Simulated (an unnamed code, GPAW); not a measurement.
**Ballistic transport through a C3 chain between two Ag chains, from relaxation to T(E)**

Wanted: T(E) of a C3 chain between two Ag chains at a relaxed geometry in two programs, beside the unrelaxed structure.

Method: unnamed-code plane waves; relaxation of the junction with the lead ends held, in the first sound run; inputs show where later runs differ, in GPAW 26.7.0 and the unnamed code.

**1. Starting point**

The cell holds 17 atoms: 14 Ag and 3 C. Cell: a = 9.000 Å, b = 9.000 Å, c = 40.978 Å, α = 90.0°, β = 90.0°, γ = 90.0°. Regions: left lead, 7 atoms (7 Ag); channel, 3 atoms (3 C); right lead, 7 atoms (7 Ag). Vacuum lies along a and b. The structure is stacked along c, and the current runs across the ab planes.

**2. Relaxation**

Transmission follows bond lengths closely, so the atoms between the held lead ends are relaxed first, from a slightly shaken start that lets symmetry break.

The input, input.yaml:

```yaml
crystal:
  lattice:
    - [9.0, 0.0, 0.0]
    - [0.0, 9.0, 0.0]
    - [0.0, 0.0, 40.9784]
  atoms:
    - { symbol: Ag, position: [0.5, 0.5, 0.0324561232] }
    - { symbol: Ag, position: [0.5, 0.5, 0.0973683697] }
    - { symbol: Ag, position: [0.5, 0.5, 0.1622806161] }
    - { symbol: Ag, position: [0.5, 0.5, 0.2271928626] }
    - { symbol: Ag, position: [0.5, 0.5, 0.292105109] }
    - { symbol: Ag, position: [0.5036708748, 0.5011281043, 0.3566220461] }
    - { symbol: Ag, position: [0.4957991938, 0.4936845958, 0.4219432469] }
    - { symbol: C, position: [0.4972981097, 0.4970928135, 0.468479514] }
    - { symbol: C, position: [0.4998271799, 0.4924107239, 0.4993351228] }
    - { symbol: C, position: [0.493243848, 0.506198747, 0.5317903345] }
    - { symbol: Ag, position: [0.4984271849, 0.5044766551, 0.5780856157] }
    - { symbol: Ag, position: [0.5023030699, 0.5003574236, 0.6437854075] }
    - { symbol: Ag, position: [0.5, 0.5, 0.707894891] }
    - { symbol: Ag, position: [0.5, 0.5, 0.7728071374] }
    - { symbol: Ag, position: [0.5, 0.5, 0.8377193839] }
    - { symbol: Ag, position: [0.5, 0.5, 0.9026316303] }
    - { symbol: Ag, position: [0.5, 0.5, 0.9675438768] }
kpoints:
  mp_grid: { grid: [1, 1, 2] }
hamiltonian:
  xc: pbe
scf:
  occupations: { method: fermi_dirac, width: 0.1 }
relax:
  f_tol: 0.03
  max_steps: 80
  constraints: [{ sites: [0, 1, 2, 3, 4, 12, 13, 14, 15, 16] }]
```

Command:

```
$ dft run input.yaml --threads 4 --pin off --max-ram 8192MiB --backend cpu --events-out ev --progress --plain --runs-dir out
```

Numbers of over 12 decimals in the logs are rounded to 6 here.

What it wrote:

```text
Engine: dft, aarch64-unknown-linux-gnu
Pseudopotentials: kind: paw
Pseudopotential: Ag, paw, valence charge 19, recommended cutoff 420 eV (normal), Ag.paw
Pseudopotential: C, paw, valence charge 4, recommended cutoff 420 eV (normal), C.paw
Functional definition: PBE
  parameter kappa = 0.804
  parameter beta = 0.066725
  exchange = pbe_x(kappa = kappa, mu = beta*pi^2/3)
  correlation = pbe_c(beta = beta)
Crystal: 17 atoms, lattice volume = 3319.250 Å³
Basis set: ecut = 420 eV, 64837 PW (Γ), exchange–correlation on 128×128×576 points (8 copies of the dense FFT grid, shifted against one another)
Bands: 167, of which v1, the nominal top of the filled ones, is band 139 counted from 1 (138 counted from 0)
Symmetry: 1 space group operations
Space group: P1 (ITA 1), of the structure as read, at distance tolerance 1.5e-4 Å
k-points: 2
Non-local potential: Ag, projectors of the file, l = 0: 3, l = 1: 2, l = 2: 2, l = 3: 1
Non-local potential: C, projectors of the file, l = 0: 2, l = 1: 2, l = 2: 1
PAW form: soft (Blöchl's): semilocal exchange-correlation on the pseudo side does not see the compensation charge
PAW one-centre angular grid: Ag, 590 points (default); XC on 64 Gauss nodes
PAW one-centre angular grid: C, 110 points (default); XC on 64 Gauss nodes
Initial density: superposition of atomic densities (neutral atoms: chi_scale 0, normalization atom), corrected by the library's trained network
Initial wavefunctions: pseudopotential atomic-orbital guess
Functional: x = pbe(κ = 0.804, μ = 0.219515), c = pbe(β = 0.066725)
SCF iter   1: F=—  HF=-106995.344256 eV  |F-HF|=—  |Δ(HF+E_count)|=         —  Δρ=3.03e-3  dr2=1.46e0  ethr=1.77e-3  ⟨swp⟩=8.5  Hψ=1463  notcnv=0  defer=7
preconditioner: auto → LDOS  [insulator: Δε(μ)=0.309 eV  Ē_g=6.487 eV  σ=0.100 eV  W_gap=0.63  n_scr=330 (ndim 8)  ℏωp=8.3 eV  f_vac=0.789  D(μ)=8.62/eV (n_scr^D=8)  ε∞_Penn≈2.6  β→1.0]
SCF iter   2: F=—  HF=-106995.287532 eV  |F-HF|=—  |Δ(HF+E_count)|=   5.67e-2  Δρ=2.48e-3  dr2=3.68e-1  ethr=5.26e-4  ⟨swp⟩=2.5  Hψ=584  notcnv=0  defer=22
SCF iter   3: F=—  HF=-106995.261727 eV  |F-HF|=—  |Δ(HF+E_count)|=   2.58e-2  Δρ=1.27e-3  dr2=9.65e-2  ethr=1.32e-4  ⟨swp⟩=2.0  Hψ=620  notcnv=0  defer=22
SCF iter   4: F=—  HF=-106995.246463 eV  |F-HF|=—  |Δ(HF+E_count)|=   1.53e-2  Δρ=3.28e-4  dr2=1.15e-2  ethr=3.47e-5  ⟨swp⟩=2.0  Hψ=506  notcnv=0  defer=22
SCF iter   5: F=—  HF=-106995.247257 eV  |F-HF|=—  |Δ(HF+E_count)|=   7.94e-4  Δρ=1.75e-4  dr2=1.82e-3  ethr=4.15e-6  ⟨swp⟩=2.0  Hψ=476  notcnv=0  defer=22
SCF iter   6: F=—  HF=-106995.247098 eV  |F-HF|=—  |Δ(HF+E_count)|=   1.59e-4  Δρ=8.02e-5  dr2=5.13e-4  ethr=6.56e-7  ⟨swp⟩=2.0  Hψ=467  notcnv=0  defer=22
SCF iter   7: F=—  HF=-106995.247098 eV  |F-HF|=—  |Δ(HF+E_count)|=   4.28e-7  Δρ=5.95e-5  dr2=2.77e-4  ethr=1.85e-7  ⟨swp⟩=2.0  Hψ=432  notcnv=0  defer=22
SCF iter   8: F=—  HF=-106995.247114 eV  |F-HF|=—  |Δ(HF+E_count)|=   1.59e-5  Δρ=3.44e-5  dr2=9.32e-5  ethr=9.96e-8  ⟨swp⟩=2.0  Hψ=474  notcnv=0  defer=22
SCF iter   9: F=—  HF=-106995.247118 eV  |F-HF|=—  |Δ(HF+E_count)|=   4.07e-6  Δρ=1.83e-5  dr2=2.72e-5  ethr=3.35e-8  ⟨swp⟩=2.0  Hψ=474  notcnv=0  defer=22
SCF iter  10: F=-106995.247111 eV  HF=-106995.247121 eV  |F-HF|=1.07e-5  |Δ(HF+E_count)|=   3.47e-6  Δρ=1.31e-5  dr2=1.44e-5  ethr=8.09e-9  ⟨swp⟩=4.0  Hψ=1062  notcnv=0
SCF 1 converged in 10 iterations: F = -106995.247111 eV  dr2 = 1.44e-5
  greatest PAW one-centre occupation: 1.000 electrons in one spin orbital (limit 2), on the Ag atom at site 10 (counted from 0), in its partial waves of l = 0
relax step   1: F+E_penalty+E_count = -106995.24711059 eV  Δ(F+E_penalty+E_count) = +0.000e0 eV  max|allowed force component| = 3.801e0 eV/Å  Δτ_max = 0.0000 Å  (10 SCF iters, dr2 threshold 2.25e-5 eV, accepted)
Initial density: handed on by an earlier stage of this run
Initial wavefunctions: those handed on with the density
iter 1 solved again at ethr=8.22e-5 eV; its pass at ethr=3.10e-3 eV (dr2=2.28e-1 eV) is discarded
SCF iter   1: F=—  HF=-106995.468845 eV  |F-HF|=—  |Δ(HF+E_count)|=         —  Δρ=1.95e-3  dr2=2.44e-1  ethr=8.22e-5  ⟨swp⟩=1.5  Hψ=1002  notcnv=0  defer=26
preconditioner: auto → LDOS  [metal: Δε(μ)=0.166 eV  Ē_g=6.424 eV  σ=0.100 eV  W_gap=0.37  n_scr=330 (ndim 8)  ℏωp=8.3 eV  f_vac=0.790  D(μ)=12.56/eV (n_scr^D=30)  β→1.0]
SCF iter   2: F=—  HF=-106995.439624 eV  |F-HF|=—  |Δ(HF+E_count)|=   2.92e-2  Δρ=1.19e-3  dr2=9.66e-2  ethr=8.22e-5  ⟨swp⟩=2.0  Hψ=478  notcnv=0  defer=26
SCF iter   3: F=—  HF=-106995.438115 eV  |F-HF|=—  |Δ(HF+E_count)|=   1.51e-3  Δρ=8.75e-4  dr2=6.59e-2  ethr=3.47e-5  ⟨swp⟩=2.0  Hψ=478  notcnv=0  defer=26
SCF iter   4: F=—  HF=-106995.435027 eV  |F-HF|=—  |Δ(HF+E_count)|=   3.09e-3  Δρ=7.03e-4  dr2=3.89e-2  ethr=2.37e-5  ⟨swp⟩=2.0  Hψ=450  notcnv=0  defer=26
SCF iter   5: F=—  HF=-106995.431301 eV  |F-HF|=—  |Δ(HF+E_count)|=   3.73e-3  Δρ=4.03e-4  dr2=1.34e-2  ethr=1.40e-5  ⟨swp⟩=2.0  Hψ=414  notcnv=0  defer=26
SCF iter   6: F=—  HF=-106995.430486 eV  |F-HF|=—  |Δ(HF+E_count)|=   8.15e-4  Δρ=2.46e-4  dr2=5.08e-3  ethr=4.82e-6  ⟨swp⟩=2.0  Hψ=476  notcnv=0  defer=26
SCF iter   7: F=—  HF=-106995.430261 eV  |F-HF|=—  |Δ(HF+E_count)|=   2.25e-4  Δρ=1.63e-4  dr2=2.10e-3  ethr=1.83e-6  ⟨swp⟩=2.0  Hψ=312  notcnv=0  defer=26
SCF iter   8: F=—  HF=-106995.430103 eV  |F-HF|=—  |Δ(HF+E_count)|=   1.58e-4  Δρ=8.44e-5  dr2=4.39e-4  ethr=7.57e-7  ⟨swp⟩=2.0  Hψ=312  notcnv=0  defer=26
SCF iter   9: F=—  HF=-106995.430163 eV  |F-HF|=—  |Δ(HF+E_count)|=   6.06e-5  Δρ=3.93e-5  dr2=1.04e-4  ethr=1.58e-7  ⟨swp⟩=2.0  Hψ=478  notcnv=0  defer=26
SCF iter  10: F=-106995.430181 eV  HF=-106995.430185 eV  |F-HF|=3.96e-6  |Δ(HF+E_count)|=   2.12e-5  Δρ=1.73e-5  dr2=1.66e-5  ethr=3.60e-8  ⟨swp⟩=2.0  Hψ=1091  notcnv=0
SCF 2 converged in 10 iterations: F = -106995.430181 eV  dr2 = 1.66e-5
relax step   2: F+E_penalty+E_count = -106995.43018059 eV  Δ(F+E_penalty+E_count) = -1.831e-1 eV  max|allowed force component| = 1.557e0 eV/Å  Δτ_max = 0.0681 Å  (10 SCF iters, dr2 threshold 1.00e-4 eV, accepted)
iter 1 solved again at ethr=5.10e-5 eV; its pass at ethr=3.10e-3 eV (dr2=1.42e-1 eV) is discarded
SCF iter   1: F=—  HF=-106995.540243 eV  |F-HF|=—  |Δ(HF+E_count)|=         —  Δρ=2.04e-3  dr2=1.57e-1  ethr=5.10e-5  ⟨swp⟩=2.0  Hψ=1090  notcnv=0  defer=26
preconditioner: auto → LDOS  [metal: Δε(μ)=0.160 eV  Ē_g=6.403 eV  σ=0.100 eV  W_gap=0.36  n_scr=330 (ndim 8)  ℏωp=8.3 eV  f_vac=0.790  D(μ)=12.62/eV (n_scr^D=30)  β→1.0]
SCF iter   2: F=—  HF=-106995.521379 eV  |F-HF|=—  |Δ(HF+E_count)|=   1.89e-2  Δρ=1.29e-3  dr2=7.62e-2  ethr=5.10e-5  ⟨swp⟩=3.0  Hψ=564  notcnv=0  defer=26
SCF iter   3: F=—  HF=-106995.507260 eV  |F-HF|=—  |Δ(HF+E_count)|=   1.41e-2  Δρ=5.34e-4  dr2=2.12e-2  ethr=2.74e-5  ⟨swp⟩=2.0  Hψ=576  notcnv=0  defer=26
SCF iter   4: F=—  HF=-106995.506396 eV  |F-HF|=—  |Δ(HF+E_count)|=   8.64e-4  Δρ=4.11e-4  dr2=1.34e-2  ethr=7.64e-6  ⟨swp⟩=2.0  Hψ=356  notcnv=0  defer=26
SCF iter   5: F=—  HF=-106995.505566 eV  |F-HF|=—  |Δ(HF+E_count)|=   8.31e-4  Δρ=2.91e-4  dr2=6.23e-3  ethr=4.81e-6  ⟨swp⟩=2.0  Hψ=371  notcnv=0  defer=26
SCF iter   6: F=—  HF=-106995.505085 eV  |F-HF|=—  |Δ(HF+E_count)|=   4.81e-4  Δρ=1.65e-4  dr2=1.89e-3  ethr=2.24e-6  ⟨swp⟩=2.0  Hψ=494  notcnv=0  defer=26
SCF iter   7: F=—  HF=-106995.504955 eV  |F-HF|=—  |Δ(HF+E_count)|=   1.30e-4  Δρ=8.02e-5  dr2=4.88e-4  ethr=6.80e-7  ⟨swp⟩=2.0  Hψ=476  notcnv=0  defer=26
SCF iter   8: F=—  HF=-106995.504987 eV  |F-HF|=—  |Δ(HF+E_count)|=   3.19e-5  Δρ=4.24e-5  dr2=1.41e-4  ethr=1.75e-7  ⟨swp⟩=2.0  Hψ=476  notcnv=0  defer=26
SCF iter   9: F=-106995.504977 eV  HF=-106995.504997 eV  |F-HF|=2.03e-5  |Δ(HF+E_count)|=   1.01e-5  Δρ=2.19e-5  dr2=3.22e-5  ethr=3.60e-8  ⟨swp⟩=2.0  Hψ=1091  notcnv=0
SCF 3 converged in 9 iterations: F = -106995.504977 eV  dr2 = 3.22e-5
relax step   3: F+E_penalty+E_count = -106995.50497684 eV  Δ(F+E_penalty+E_count) = -7.480e-2 eV  max|allowed force component| = 3.387e-1 eV/Å  Δτ_max = 0.1620 Å  (9 SCF iters, dr2 threshold 1.00e-4 eV, accepted)
[... from here on, the SCF cycles and remarks between the steps are left out ...]
relax step   4: F+E_penalty+E_count = -106995.56228232 eV  Δ(F+E_penalty+E_count) = -5.731e-2 eV  max|allowed force component| = 4.797e-1 eV/Å  Δτ_max = 0.1953 Å  (10 SCF iters, dr2 threshold 7.17e-6 eV, accepted)
relax step   5: F+E_penalty+E_count = -106995.61329274 eV  Δ(F+E_penalty+E_count) = -5.101e-2 eV  max|allowed force component| = 4.940e-1 eV/Å  Δτ_max = 0.1952 Å  (9 SCF iters, dr2 threshold 1.44e-5 eV, accepted)
relax step   6: F+E_penalty+E_count = -106995.65059885 eV  Δ(F+E_penalty+E_count) = -3.731e-2 eV  max|allowed force component| = 1.395e-1 eV/Å  Δτ_max = 0.2000 Å  (8 SCF iters, dr2 threshold 1.00e-4 eV, accepted)
relax step   7: F+E_penalty+E_count = -106995.65630574 eV  Δ(F+E_penalty+E_count) = -5.707e-3 eV  max|allowed force component| = 7.611e-3 eV/Å  Δτ_max = 0.0850 Å  (10 SCF iters, dr2 threshold 1.55e-6 eV, accepted)
relax step   8: F+E_penalty+E_count = -106995.65630589 eV  Δ(F+E_penalty+E_count) = -1.511e-7 eV  max|allowed force component| = 7.599e-3 eV/Å  Δτ_max = 0.0000 Å  (3 SCF iters, accepted)
relax step   9: F+E_penalty+E_count = -106995.65703097 eV  Δ(F+E_penalty+E_count) = -7.251e-4 eV  max|allowed force component| = 2.138e-2 eV/Å  Δτ_max = 0.0547 Å  (11 SCF iters, accepted)
relax step  10: F+E_penalty+E_count = -106995.65741823 eV  Δ(F+E_penalty+E_count) = -3.873e-4 eV  max|allowed force component| = 2.558e-2 eV/Å  Δτ_max = 0.0463 Å  (10 SCF iters, accepted)
SCF iter   1: F=—  HF=-106995.667050 eV  |F-HF|=—  |Δ(HF+E_count)|=         —  Δρ=1.29e-3  dr2=3.29e-2  ethr=1.11e-4  ⟨swp⟩=4.5  Hψ=651  notcnv=0  defer=22
preconditioner: auto → LDOS  [metal: Δε(μ)=0.152 eV  Ē_g=6.351 eV  σ=0.100 eV  W_gap=0.35  n_scr=330 (ndim 8)  ℏωp=8.3 eV  f_vac=0.789  D(μ)=11.84/eV (n_scr^D=30)  β→1.0]
SCF iter   2: F=—  HF=-106995.659583 eV  |F-HF|=—  |Δ(HF+E_count)|=   7.47e-3  Δρ=6.33e-4  dr2=1.31e-2  ethr=1.18e-5  ⟨swp⟩=3.0  Hψ=639  notcnv=0  defer=22
SCF iter   3: F=—  HF=-106995.656493 eV  |F-HF|=—  |Δ(HF+E_count)|=   3.09e-3  Δρ=8.18e-5  dr2=2.26e-4  ethr=4.70e-6  ⟨swp⟩=3.0  Hψ=484  notcnv=0  defer=22
SCF iter   4: F=—  HF=-106995.656592 eV  |F-HF|=—  |Δ(HF+E_count)|=   9.91e-5  Δρ=4.44e-5  dr2=1.18e-4  ethr=8.13e-8  ⟨swp⟩=3.0  Hψ=647  notcnv=0  defer=22
SCF iter   5: F=—  HF=-106995.656602 eV  |F-HF|=—  |Δ(HF+E_count)|=   1.06e-5  Δρ=1.21e-5  dr2=5.77e-6  ethr=4.25e-8  ⟨swp⟩=2.0  Hψ=474  notcnv=0  defer=22
SCF iter   6: F=—  HF=-106995.657638 eV  |F-HF|=—  |Δ(HF+E_count)|=   1.04e-3  Δρ=5.11e-6  dr2=1.23e-6  ethr=2.08e-9  ⟨swp⟩=2.0  Hψ=515  notcnv=0  defer=22
SCF iter   7: F=—  HF=-106995.657639 eV  |F-HF|=—  |Δ(HF+E_count)|=   1.10e-6  Δρ=1.79e-6  dr2=1.56e-7  ethr=4.43e-10  ⟨swp⟩=2.0  Hψ=491  notcnv=0  defer=22
SCF iter   8: F=-106995.657639 eV  HF=-106995.657639 eV  |F-HF|=6.14e-9  |Δ(HF+E_count)|=   2.48e-7  Δρ=8.08e-7  dr2=3.52e-8  ethr=3.60e-11  ⟨swp⟩=4.0  Hψ=1070  notcnv=0
SCF 11 converged in 8 iterations: F = -106995.657639 eV  dr2 = 3.52e-8
  greatest PAW one-centre occupation: 1.000 electrons in one spin orbital (limit 2), on the Ag atom at site 6 (counted from 0), in its partial waves of l = 0
relax step  11: F+E_penalty+E_count = -106995.65763916 eV  Δ(F+E_penalty+E_count) = -2.209e-4 eV  max|allowed force component| = 1.988e-2 eV/Å  Δτ_max = 0.0426 Å  (8 SCF iters, accepted)
SCF converged after 8 iterations
Free energy (F): -106995.657639 eV
Harris-Foulkes:  -106995.657639 eV  (|F-HF|=6.14e-9)
Internal energy: -106995.284117 eV  (E = F + TS)
E sigma→0 (E₀):  -106995.470878 eV
Entropy (-TS):   -0.373523 eV (-21.972 meV/atom)
Fermi energy:    -3.334569 eV
--- Per-component energies (eV) ---
  E_band       = -8511.582767
  E_kinetic    = 7647.033018
  E_local      = -98291.590303  (includes V_loc(G=0)·N_el)
  E_nonlocal   = 1226.855097
  E_hartree    = 45077.906174
  E_xc         = -2696.882850
  E_vxc        = -3415.495484  (∫ρ·V_xc dr)
  E_paw        = -54955.210598  (= ΣΔE_a)
  E_vpaw       = -5834.226285  (= ΣTr[D̂ρ^β])
  E_aug_tail   = 0.004416  (compensation charges beyond the density's cutoff)
  E_ewald      = -5003.399071
  E_smearing   = -0.373523  (= −TS)
  E_closure    = -0.000000  (closes the sum)
  Σ components = -106995.657639   (vs F -106995.657639, Δ=0.00e0)
--- Forces (eV/Å), atoms counted from 1 ---
  atom   1  Ag     0.00010147     0.00004495    -0.02162713
  atom   2  Ag    -0.00041258    -0.00029712     0.02407952
  atom   3  Ag    -0.00288913    -0.00194719    -0.02808138
  atom   4  Ag     0.02004978     0.01459551     0.05222794
  atom   5  Ag    -0.01556082    -0.01510886     0.29067399
  atom   6  Ag    -0.00298378    -0.00127811     0.00122587
  atom   7  Ag    -0.00296455     0.00089844    -0.00182317
  atom   8  C      0.01340717    -0.00482839    -0.00225495
  atom   9  C     -0.01809418     0.00181902     0.01988325
  atom  10  C      0.01366361     0.00396429    -0.01526963
  atom  11  Ag    -0.00464508    -0.00369673     0.00018979
  atom  12  Ag    -0.00312357     0.00425755    -0.00114151
  atom  13  Ag    -0.00793639     0.01912585    -0.29133009
  atom  14  Ag     0.01374083    -0.02079222    -0.05227741
  atom  15  Ag    -0.00209467     0.00288802     0.02805300
  atom  16  Ag    -0.00028096     0.00042323    -0.02407834
  atom  17  Ag     0.00008234    -0.00007938     0.02162553
  max |Σ_I F_I| component: 7.53e-5 eV/Å
--- Relaxed structure (11 steps of the walk, 11 accepted, 0 SCFs on fresh bases) ---
  F+E_penalty+E_count = -106995.65763916 eV   max|allowed force component| = 1.988e-2 eV/Å
  atoms:
    - { symbol: Ag, position: [0.5, 0.5, 0.0324561232] }
    - { symbol: Ag, position: [0.5, 0.5, 0.097368] }
    - { symbol: Ag, position: [0.5, 0.5, 0.1622806161] }
    - { symbol: Ag, position: [0.5, 0.5, 0.2271928626] }
    - { symbol: Ag, position: [0.5, 0.5, 0.292105109] }
    - { symbol: Ag, position: [0.575173, 0.553980, 0.356032] }
    - { symbol: Ag, position: [0.503518, 0.497486, 0.419053] }
    - { symbol: C, position: [0.489778, 0.488527, 0.468606] }
    - { symbol: C, position: [0.498747, 0.500257, 0.500033] }
    - { symbol: C, position: [0.495535, 0.514089, 0.531479] }
    - { symbol: Ag, position: [0.505728, 0.501091, 0.581035] }
    - { symbol: Ag, position: [0.552206, 0.422333, 0.644043] }
    - { symbol: Ag, position: [0.5, 0.5, 0.707894891] }
    - { symbol: Ag, position: [0.5, 0.5, 0.772807] }
    - { symbol: Ag, position: [0.5, 0.5, 0.8377193839] }
    - { symbol: Ag, position: [0.5, 0.5, 0.9026316303] }
    - { symbol: Ag, position: [0.5, 0.5, 0.9675438768] }
```

The job ended after 3.3 min (4 threads of Arm Neoverse V1, shared host; peak memory 4.7 GiB).

Step by step:

```csv
step,energy less that of the first step (eV),largest force component (eV/Å)
1,0.0000,3.8012
2,-0.1831,1.5567
3,-0.2579,0.3387
4,-0.3152,0.4797
5,-0.3662,0.4940
6,-0.4035,0.1395
7,-0.4092,0.0076
8,-0.4092,0.0076
9,-0.4099,0.0214
10,-0.4103,0.0256
11,-0.4105,0.0199
```

The atoms that moved most (Å):

```csv
atom,dx,dy,dz,length
Ag12,0.449,-0.702,0.011,0.834
Ag6,0.644,0.476,-0.024,0.801
Ag7,0.069,0.034,-0.118,0.142
Ag11,0.066,-0.030,0.121,0.141
C8,-0.068,-0.077,0.005,0.103
C9,-0.010,0.071,0.029,0.077
C10,0.021,0.071,-0.013,0.075
```

Numbers from this step:

- free energy: -106995.6576 eV
- smearing term TS: 0.3735 eV
- symmetry operations: 1

The relaxation lowered the energy of the cell by 0.411 eV.

[end of part 1 of 4]

[Logs are printed without paths, hosts, clocks, repeated set-up lines and the standing remarks that a program may print on its own settings, such as how far it seeks lower states.]

[Hosts, paths, dates, database ids (printed as entryN), source tags and the programs' standing remarks are cut or masked in the printed files.]
